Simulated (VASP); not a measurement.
# RuS₂: relaxation of the cell

RuS₂, Pa-3 (no. 205), 12 atoms in the cell. SCAN; PAW potentials Ru_sv_GW, S_GW (PBE set).

What the run is for: choice of potentials; Relaxation passes: 2.

## Input

INCAR.step1:
```
SYSTEM = RuS2
ALGO = Normal
EDIFF = 1E-7
EDIFFG = -0.005
EFERMI = MIDGAP
ENCUT = 580
GGA_COMPAT = .False.
IBRION = 2
ISIF = 3
ISMEAR = 0
KPAR = 4
LASPH = .True.
LCHARG = .False.
LMIXTAU = .True.
LREAL = .False.
LWAVE = .False.
METAGGA = SCAN
NELM = 120
NELMIN = 4
NSW = 60
PREC = Accurate
SIGMA = 0.03
```

INCAR.step3, as INCAR.step1 but for:
```
- EDIFFG = -0.005
- IBRION = 2
- ISIF = 3
- NELMIN = 4
- NSW = 60
+ ISIF = 2
```

KPOINTS:
```
k-points
0
Gamma
  4 4 4
```

POSCAR.step1:
```
RuS2
1.0
    5.6106000000      0.0000000000      0.0000000000
    0.0000000000      5.6106000000      0.0000000000
    0.0000000000      0.0000000000      5.6106000000
Ru S
4 8
Direct
    0.0000000000      0.5000000000      0.5000000000
    0.5000000000      0.5000000000      0.0000000000
    0.5000000000      0.0000000000      0.5000000000
    0.0000000000      0.0000000000      0.0000000000
    0.3883100000      0.1116900000      0.8883100000
    0.1116900000      0.8883100000      0.3883100000
    0.8883100000      0.3883100000      0.1116900000
    0.6116900000      0.6116900000      0.6116900000
    0.6116900000      0.8883100000      0.1116900000
    0.8883100000      0.1116900000      0.6116900000
    0.1116900000      0.6116900000      0.8883100000
    0.3883100000      0.3883100000      0.3883100000
```

Commands (each step's output is kept before the next begins):
```
cat potpaw_PBE.64/Ru_sv_GW/POTCAR potpaw_PBE.64/S_GW/POTCAR > POTCAR
cp INCAR.step1 INCAR
cp POSCAR.step1 POSCAR
mpirun -np 8 vasp_std > vasp.out
cp CONTCAR POSCAR
mpirun -np 8 vasp_std > vasp.out
cp CONTCAR POSCAR
cp INCAR.step3 INCAR
mpirun -np 8 vasp_std > vasp.out
```

## Result

- Volume (A^3): 177.507
- Pressure left (GPa): 0.02
- Ionic steps: 4
- SCF steps in all: 102

Ionic steps (each pass sets up its plane waves anew for its first cell):

| Pass | Step | Energy (eV) | Largest force (eV/A) | Volume (A^3/atom) | Pressure (GPa) | SCF steps |
|---|---|---|---|---|---|---|
| 1 | 1 | -223.41130 | 0.0044 | 14.7179 | 0.96 | 27 |
| 1 | 2 | -223.40780 | 0.0059 | 14.9069 | -1.42 | 15 |
| 1 | 3 | -223.41396 | 0.0049 | 14.7922 | 0.00 | 12 |
| 2 | 4 | -223.41652 | 0.0050 | 14.7922 | 0.02 | 24 |

The volume after each pass is 14.7922, 14.7922 A^3/atom.

VASP 6.6.1 took 392 s on 8 cores (Intel Xeon 6975P-C (Granite Rapids)), a shared host.
